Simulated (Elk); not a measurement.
# Turning relativity up and down in Cs (fcc type)

```yaml
crystal:
  lattice:
    - [0.00000, 3.63374, 3.63374]
    - [3.63374, 0.00000, 3.63374]
    - [3.63374, 3.63374, 0.00000]
  atoms:
    - { symbol: Cs, position: [0.00000, 0.00000, 0.00000] }
```

The cell is a prototype at a set volume, not relaxed; it needn't be the stable phase.

All numbers are LDA results (scalar-relativistic) from Elk 11.2.3 (with local patches), with a Γ-centred 10×10×10 k mesh, Fermi–Dirac smearing of 0.082 eV, R·Kmax = 7.5, lmax = 8, sphere radii Cs 2.60 bohr, no spin polarisation. Methods: all-electron APW+lo with Dirac cores.

Spin–orbit coupling is left out of the bands (the Dirac cores keep it), which matters for the heavy atoms. Elk's basis wasn't converged run by run.

The speed of light is multiplied by the factor in the first column at a fixed cell: 100 is the non-relativistic limit, and factors under 1 make relativity stronger than in nature. Core levels are depths below the Fermi level (valence top where gapped). The bcc partner has the same volume and radius and a 10×10×10 mesh; energies are extrapolated to zero smearing.

```tsv
c/c0	Cs 4s (eV)	Cs 4p splitting (eV)	E(fcc) − E(bcc) (meV/atom)	sphere electrons − Z, Cs
0.8	227.6	23.22	?	-2.402
1	216.4	13.87	-0.1	-2.444
1.3	209.1	7.83	1.0	-2.475
5	200.3	0.50	2.0	-2.520
100	199.7	0.00	?	-2.523
```

(1) Fill in "E(fcc) − E(bcc) (meV/atom)" for the row "0.8".

(2) What belongs in the row "100", column "E(fcc) − E(bcc) (meV/atom)"?

(3) How does the Cs 4p splitting scale with c?

Answers

(1) -1.8.

(2) 2.1.

(3) From c/c0 = 0.8 to 5 it falls from 23.22 to 0.50 eV, a power of c^-2.10. First-order theory gives c^−2; the excess comes from higher orders in (Z/c)², which pull the p1/2 state in.

Time and hardware: 10 timed runs behind this needed 24 to 28 s of wall time each (median 26 s), on one thread of Arm Neoverse V1. Launch command: `OMP_NUM_THREADS=1 elk`. The hosts were shared with other jobs.
